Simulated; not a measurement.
All numbers below come from DFT PBE, scalar-relativistic, plane waves, PAW. Settings: cutoff 420 eV, Γ-centred meshes spaced at most about 0.3 Å⁻¹, and about 0.25 Å⁻¹ or finer for metals (2π included), Gaussian smearing. Cells run with spin keep no moment; the others have no spin polarisation.

Each guess is relaxed in cell and atoms at zero pressure, on a coarse mesh first where it starts far from rest and then on a converged one. The steps can't lower the symmetry of the start, but it can rise. Energies are static (0 K, no zero-point motion).

Two unrelaxed guesses for Sc₂GaAs₃:

A.

```
Sc Ga As
1.0
     2.91724    1.68427    4.10528
    -2.91724    1.68427    4.10528
     0.00000   -3.36854    4.10528
Sc Ga As
2 1 3
Direct
  0.62980 0.62980 0.62980
  0.37020 0.37020 0.37020
  0.00000 0.00000 0.00000
  0.00000 0.00000 0.50000
  0.50000 0.00000 0.00000
  0.00000 0.50000 0.00000
```

B.

```
Sc Ga As
1.0
     4.33365    0.00000    0.00000
    -2.16682    3.75305    0.00000
     0.00000    0.00000    8.35643
Sc Ga As
2 1 3
Direct
  0.66667 0.33333 0.50000
  0.33333 0.66667 0.50000
  0.00000 0.00000 0.00000
  0.33333 0.66667 0.13876
  0.33333 0.66667 0.86124
  0.66667 0.33333 0.00000
```

Question: Where do they end, and which end is lower?

Answer: A ends lower, by 0.89 eV/atom. A: R-3m at 20.2 Å³/atom → R-3m at 20.6 Å³/atom; B: P-6m2 at 22.7 Å³/atom → P-6m2 at 26.7 Å³/atom. Counting As atoms around Ga and Sc (those within 1.25 times the shortest such distance or 1.15 times the sum of covalent radii, 1.27 where that leaves under three; the shortest distance is added where it exceeds 1.18 times the sum of covalent radii; a slash parts the counts of unlike sites), the end of A has Sc 3, Ga 6 and the end of B has Sc 2/8 from 3.6 Å, Ga 9 from 2.9 Å. The end of B holds As–As pairs (shortest 2.36 Å); in the end of A the shortest As–As distance is 3.00 Å. End of A. Conventional cell: a = 6.003 Å, c = 11.905 Å. Around Sc lie 3 As at 2.78 Å; around Ga lie 6 As at 2.63 Å; As is surrounded by 2 Ga at 2.63 Å, 2 Sc at 2.78 Å and 4 As at 3.00 Å. End of B. Conventional cell: a = 5.047 Å, c = 7.257 Å. Sc on its first site is surrounded by 3 Sc at 2.91 Å and 8 As at 3.63–3.81 Å; Ga is surrounded by 3 As at 2.91 Å and 6 As at 3.14 Å; As on a site of symmetry 3m has 1 As at 2.36 Å, 1 Sc at 2.45 Å, 3 As at 3.14 Å and 3 Ga at 3.14 Å; 2 more sites not described.

Ends held by symmetry can be saddle points. Neither end is the lowest form computed: that has Sc and Ga ordered on rock salt sites, space group I4/mmm (No. 139) and lies 0.59 eV/atom below the better end. Some candidate types were left out of the draw beforehand, so a known form may be missing.
